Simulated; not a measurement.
All numbers below come from DFT PBE, scalar-relativistic, plane waves, PAW. Settings: cutoff 420 eV, Γ-centred meshes spaced at most about 0.3 Å⁻¹, and about 0.25 Å⁻¹ or finer for metals (2π included), Gaussian smearing. No spin polarisation in the final relaxations.

These are static total energies at zero pressure.

Compare these two cells of PdPtSe2, each relaxed at this level.

A.

Space group P-3m1 (No. 164). a = 3.914 Å, b = 3.914 Å, c = 5.736 Å, α = 90.00°, β = 90.00°, γ = 120.00°
```
atom  site  symmetry       x       y       z
  Pd    1b      -3m.  0.0000  0.0000  0.5000
  Pt    1a      -3m.  0.0000  0.0000  0.0000
  Se    2d       3m.  0.3333  0.6667  0.7673
```

B.

Space group P4/mmm (No. 123). a = 3.740 Å, b = 3.740 Å, c = 5.290 Å, α = 90.00°, β = 90.00°, γ = 90.00°
```csv
atom,site,symmetry,x,y,z
Pd,1a,4/mmm,0.0000,0.0000,0.0000
Pt,1d,4/mmm,0.5000,0.5000,0.5000
Se,1b,4/mmm,0.0000,0.0000,0.5000
Se,1c,4/mmm,0.5000,0.5000,0.0000
```

Question: Which would you expect to be lower, and how large is the difference?

Answer: A is lower, by 77 meV/atom. A has Pd and Pt ordered on nickel arsenide sites, space group P-3m1 (No. 164), 19.0 Å³/atom and no gap on its mesh; B has Pd and Pt ordered on rock salt sites, space group P4/mmm (No. 123), 18.5 Å³/atom and no gap. Counting Se atoms around Pd and Pt (those within 1.25 times the shortest such distance or 1.15 times the sum of covalent radii, 1.27 where that leaves under three), A and B both have Pd 6, Pt 6. Both come from invented guesses.

Spin–orbit coupling, which can matter for Pt, is left out. A magnetic state wasn't ruled out in cells without spin, among them P-3m1. Cells relaxed within their symmetry can be saddle points.

Run times: of two of the runs behind this (PBE cell relaxation; inputs of 4 atoms), the shorter took 2 min of wall time and the longer 2.7 min, on one thread of Arm Neoverse V2. Launch command: `dft run input.yaml --threads 1 --pin off --max-ram 2560MiB --backend cpu --events-out ev --progress --plain --runs-dir out`. The hosts were shared with other jobs. The program was a development build.
